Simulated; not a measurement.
Molecular dynamics on a 1×1×1 supercell (4 atoms) of MgGeSb2 (ordering on zincblende), relaxed with r2SCAN. Forces come from r2SCAN in a plane-wave code: constant energy and volume (NVE), velocities drawn at 1300 K, steps of 1.5 fs. Classical nuclei, no spin polarisation; a few dozen steps show the first response, not equilibrium. The structure comes from a prototype and may be hypothetical.

```yaml
crystal:
  lattice:
    - [2.2368272248, 1.2914328004, 7.3713003762]
    - [-2.2368272248, 1.2914328004, 7.3713003762]
    - [0.0, -2.5828656008, 7.3713003762]
  atoms:
    - { symbol: Mg, position: [1.0058516103, 0.0058516103, 0.0058516103] }
    - { symbol: Ge, position: [0.4932466676, 0.4932466676, 0.4932466676] }
    - { symbol: Sb, position: [0.3763498914, 0.3763498914, 0.3763498914] }
    - { symbol: Sb, position: [0.8745518306, 0.8745518306, 0.8745518306] }
kpoints:
  mp_grid: { grid: [4, 4, 4] }
hamiltonian:
  xc: r2scan
scf:
  occupations: { method: fermi_dirac, width: 0.112 }
md:
  ensemble: nve
  temperature: 1300
  timestep: 1.5
  n_steps: 40
  initial_velocities: maxwell_boltzmann
  seed: 6342
```

Command: `dft run input.yaml --threads 4 --pin off --max-ram 3686MiB --backend cpu --events-out ev --progress --plain --runs-dir out`. Wall time 5.6 min on 4 threads of Arm Neoverse N1 (shared host), load about 0.7 per core; peak host memory 0.91 GiB.

Problem. How do temperature and energy develop?

Solution. The temperature starts at 1300 K, is lowest at step 30 (224 K, 45 fs) and ends at 377 K. The atoms start on their lattice sites with kinetic energy alone, so much of it first passes into potential energy. The conserved energy stays within 0.09 meV an atom. By the last step the atoms have moved 0.17 Å in the root mean square, the drift of the whole cell taken out, 0.21 Å at most.
```
step  t (fs)  T (K)  free energy F from step 0 (meV/atom)  kinetic energy (meV/atom)  largest force (eV/Å)
   0       0   1300                                   0.0                      126.0                  0.27
   1     1.5   1294                                   0.6                      125.5                  0.36
   2       3   1280                                   2.0                      124.1                  0.45
   3     4.5   1258                                   4.1                      121.9                  0.55
   4       6   1228                                   7.0                      119.1                  0.65
   5     7.5   1193                                  10.4                      115.6                  0.74
   6       9   1152                                  14.4                      111.6                  0.83
   7    10.5   1106                                  18.9                      107.2                  0.92
   8      12   1056                                  23.7                      102.4                  1.00
   9    13.5   1003                                  28.8                       97.2                  1.08
  10      15    948                                  34.2                       91.9                  1.15
  11    16.5    892                                  39.7                       86.4                  1.22
  12      18    834                                  45.2                       80.9                  1.28
  13    19.5    777                                  50.7                       75.3                  1.34
  14      21    721                                  56.2                       69.9                  1.39
  15    22.5    666                                  61.6                       64.5                  1.44
  16      24    612                                  66.7                       59.4                  1.47
  17    25.5    561                                  71.7                       54.4                  1.51
  18      27    513                                  76.4                       49.7                  1.53
  19    28.5    468                                  80.8                       45.4                  1.56
  20      30    426                                  84.8                       41.3                  1.57
  21    31.5    388                                  88.5                       37.6                  1.58
  22      33    354                                  91.8                       34.3                  1.59
  23    34.5    323                                  94.8                       31.3                  1.59
  24      36    297                                  97.3                       28.8                  1.59
  25    37.5    275                                  99.5                       26.6                  1.59
  26      39    257                                 101.2                       24.9                  1.58
  27    40.5    243                                 102.6                       23.5                  1.57
  28      42    233                                 103.6                       22.5                  1.56
  29    43.5    227                                 104.1                       22.0                  1.55
  30      45    224                                 104.4                       21.8                  1.54
  31    46.5    226                                 104.2                       21.9                  1.53
  32      48    231                                 103.7                       22.4                  1.52
  33    49.5    240                                 102.9                       23.2                  1.50
  34      51    251                                 101.7                       24.4                  1.49
  35    52.5    266                                 100.3                       25.8                  1.48
  36      54    284                                  98.6                       27.5                  1.47
  37    55.5    304                                  96.6                       29.5                  1.46
  38      57    327                                  94.4                       31.7                  1.44
  39    58.5    351                                  92.1                       34.0                  1.43
  40      60    377                                  89.5                       36.6                  1.42
```

Positions (Å) and forces (eV/Å) at step 40:
```
Mg   2.199   1.318   7.355     0.444  -0.263   0.322
Ge  -0.106  -0.196  10.916     0.810   1.165   0.077
Sb   0.085  -0.045   8.404    -0.492   0.248  -0.615
Sb  -0.014   0.157  19.283    -0.762  -1.150   0.216
```

Overlapping bands make a metal at that level, for which these meshes are coarse; small forces, stresses and energy differences are uncertain. A small overlap in a semilocal functional can be an artefact that a hybrid or GW lifts.
